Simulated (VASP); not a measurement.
Crystal: YN.

```
Y N
1.0
     0.00000    2.63372    2.75487
     2.63372    0.00000    2.75487
     2.63372    2.63372    0.00000
Y N
1 1
Direct
  0.00000 0.00000 0.00000
  0.25000 0.25000 0.25000
```

The cell was built by a generator and needn't be a form met in nature.

The cell isn't the ideal one: uniaxial_z strain +4.6%.

Base run:

- Program: VASP 6.6.1
- Functional: r2SCAN
- Potentials or basis: VASP PAW PBE potentials, release 64 (Y_sv, N)
- Cutoff: 520 eV
- k mesh: 8 × 8 × 8
- Occupations: gaussian, width 0.01 eV
- Spin: no spin polarisation

Its results: band gap on the k mesh 2.36 eV, indirect (least direct gap 2.45 eV); pressure -5.0 GPa.

Problem. The run is repeated on the same cell with these changes: functional from r2SCAN to PBE; occupations from gaussian, width 0.01 eV to fermi-dirac, width 0.02 eV. What comes out?

Solution. Band gap on the k mesh 1.90 eV, indirect (least direct gap 2.09 eV); pressure -4.2 GPa.

Caveats: the PAW data sets were made with another functional, which shifts forces and pressure a little (some runs).

A k mesh can miss the band edges.

Wall-clock times with 2 atoms in the input: PBE single point, 38 s; r2SCAN single point, 3.5 min. They ran on one MPI rank of Intel Xeon Platinum 8488C (Sapphire Rapids). Launch command: `mpirun -np 1 vasp_std > vasp.out`. Each time covers all that its run computed. The hosts were shared with other jobs.
